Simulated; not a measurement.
A plane-wave DFT run (scalar-relativistic PAW potentials unless the input names others): input and command.

```yaml
crystal:
  lattice:
    - [0.0, 3.1540055532, 3.1540055532]
    - [3.1540055532, 0.0, 3.1540055532]
    - [3.1540055532, 3.1540055532, 0.0]
  atoms:
    - { symbol: Li, position: [0.0, 0.0, 0.0] }
    - { symbol: Pb, position: [0.25, 0.25, 0.25] }
basis:
  ecutwfc: 420
kpoints:
  mp_grid: { grid: [16, 16, 16] }
hamiltonian:
  xc: pbe
scf:
  occupations: { method: gaussian, width: 0.1 }
  mixing: { algorithm: broyden, beta: 0.5, ndim: 2 }
output:
  forces: true
  eigenvalues: true
  stress: true
```

```bash
dft run input.yaml --threads 1 --pin off --max-ram 2560MiB --backend cpu --events-out ev --progress --plain --runs-dir out
```

Abridged log:
```
Basis set: ecut = 420 eV, 1243 PW (Γ), exchange–correlation on 60×60×60 points (8 copies of the dense FFT grid, shifted against one another)
Bands: 13, of which v1, the nominal top of the filled ones, is band 9 counted from 1 (8 counted from 0)
Symmetry: 24 space group operations
k-points: 145 of 4096 (time reversal used)
SCF iter   1: F=—  HF=-12110.199467 eV  |F-HF|=—  |Δ(HF+E_count)|=         —  Δρ=1.33e-3  dr2=1.97e-3  ethr=1.77e-3  ⟨swp⟩=6.0  Hψ=10863  notcnv=0
SCF iter   2: F=—  HF=-12110.198903 eV  |F-HF|=—  |Δ(HF+E_count)|=   5.63e-4  Δρ=8.48e-4  dr2=8.74e-4  ethr=1.16e-5  ⟨swp⟩=2.0  Hψ=3894  notcnv=0  κ⁻¹=1.0e0(r=1)
SCF iter   3: F=—  HF=-12110.199145 eV  |F-HF|=—  |Δ(HF+E_count)|=   2.41e-4  Δρ=5.58e-4  dr2=4.62e-4  ethr=5.14e-6  ⟨swp⟩=1.0  Hψ=1818  notcnv=0  κ⁻¹=9.3e-2(r=2)
SCF iter   4: F=—  HF=-12110.199299 eV  |F-HF|=—  |Δ(HF+E_count)|=   1.54e-4  Δρ=2.41e-4  dr2=2.01e-5  ethr=2.72e-6  ⟨swp⟩=2.0  Hψ=2175  notcnv=0  κ⁻¹=3.3e-3(r=2)
SCF iter   5: F=—  HF=-12110.199308 eV  |F-HF|=—  |Δ(HF+E_count)|=   8.70e-6  Δρ=3.18e-5  dr2=1.04e-6  ethr=1.18e-7  ⟨swp⟩=2.0  Hψ=2203  notcnv=0  κ⁻¹=3.5e-2(r=2)
SCF iter   6: F=—  HF=-12110.199308 eV  |F-HF|=—  |Δ(HF+E_count)|=   1.04e-7  Δρ=1.69e-5  dr2=2.55e-7  ethr=6.14e-9  ⟨swp⟩=1.9  Hψ=2052  notcnv=0  κ⁻¹=1.1e-2(r=2)
SCF iter   7: F=-12110.199308 eV  HF=-12110.199308 eV  |F-HF|=1.94e-8  |Δ(HF+E_count)|=   9.30e-8  Δρ=7.06e-6  dr2=6.36e-8  ethr=5.88e-10  ⟨swp⟩=6.8  Hψ=7798  notcnv=0
SCF 1 converged in 7 iterations: F = -12110.199308 eV  dr2 = 6.36e-8
SCF converged after 7 iterations
Stability not checked: this state was not tested for a lower state beside it, because the mixer in use, unlike msr1, does not test its closes by its own steps (another_mixer; see scf.mixing.algorithm and scf.lower_state_search)
Free energy (F): -12110.199308 eV
Harris-Foulkes:  -12110.199308 eV  (|F-HF|=1.94e-8)
Internal energy: -12110.189368 eV  (E = F + TS)
E sigma→0 (E₀):  -12110.194338 eV
Entropy (-TS):   -0.009939 eV (-4.970 meV/atom)
Fermi energy:    4.517029 eV
--- Forces (eV/Å), atoms counted from 1 ---
  atom   1  Li     0.00000000     0.00000000     0.00000000
  atom   2  Pb     0.00000000     0.00000000     0.00000000
--- Stress (GPa, compression-positive) ---
        0.027146       0.000000       0.000000
        0.000000       0.027146       0.000000
        0.000000       0.000000       0.027146
  P = ⅓ Tr σ = 0.0271 GPa (0.271 kbar)
```

Apart from outputs, empty bands and the relaxation, which only the reference makes, the input differs from a reference run on usual settings in scf.mixing.algorithm: not typed → "broyden"; scf.mixing.beta: not typed → 0.5; scf.mixing.ndim: not typed → 2. The reference, at the same geometry, ended its own course with pressure 0.03 GPa, largest force 0.000 eV/Å, no gap on the mesh. This run converged in 7 SCF iterations with an energy at zero smearing within 0.01 meV/atom of the reference's, pressure 0.03 GPa, largest force 0.000 eV/Å, no gap on the mesh.

It took 10 s on 1 thread of Intel(R) Xeon(R) Platinum 8488C (Sapphire Rapids), on a shared host, peak memory 0.46 GiB.